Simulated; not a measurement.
CoO:

```
Co O
1.0
     2.82845    0.00000    0.00000
    -1.41423    2.44951    0.00000
     0.00000    0.00000    2.72172
Co O
1 1
Direct
  0.00000 0.00000 0.50000
  0.66667 0.33333 0.00000
```

The cell was built by a generator and needn't be a form met in nature.

Program: an electronic-structure code. Alike in all runs: task band structure; potentials or basis built-in PAW; spin collinear, ferromagnetic start; cell as given; k mesh 11 × 11 × 10; cutoff (eV) 500; smearing fermi-dirac 0.05 eV.

Problem. Order these runs on this cell by their band gap on the k mesh, lowest first.
A. level r2SCAN+U; U Co d U = 6 eV; hubbard projectors ortho-atomic (the default); double counting fll (the default)
B. level r2SCAN+U; U Co d U = 3 eV; hubbard projectors ortho-atomic (the default); double counting fll (the default)
C. level r2SCAN+U; U Co d U = 4 eV; hubbard projectors ortho-atomic (the default); double counting fll (the default)
D. level r2SCAN+U; U Co d U = 1 eV; hubbard projectors ortho-atomic (the default); double counting fll (the default)
E. level r2SCAN

Solution. E (metal), D (0.45 eV), B (1.24 eV), C (1.40 eV), A (1.63 eV).

Caveats: the magnetic or orbital state may not be the lowest; a cell with one magnetic atom can't hold antiferromagnetic order, which such compounds often take; semilocal functionals often make such compounds metallic where correlation or magnetic order opens a gap, which also shifts bond lengths (some runs).

A k mesh can miss the band edges.

Runs at the PBE level aren't shown here.

Wall-clock times with 2 atoms in the input: r2SCAN band structure, 3.2 min; r2SCAN+U band structure (4 runs), 3.3 to 3.9 min each. They ran on 2 threads of Arm Neoverse V1. Launch command: `dft run input.yaml --threads 2 --pin off --max-ram 5632MiB --backend cpu --events-out ev --progress --plain --runs-dir out`. This isn't a like-for-like benchmark. The hosts were shared with other jobs. The program was a development build.
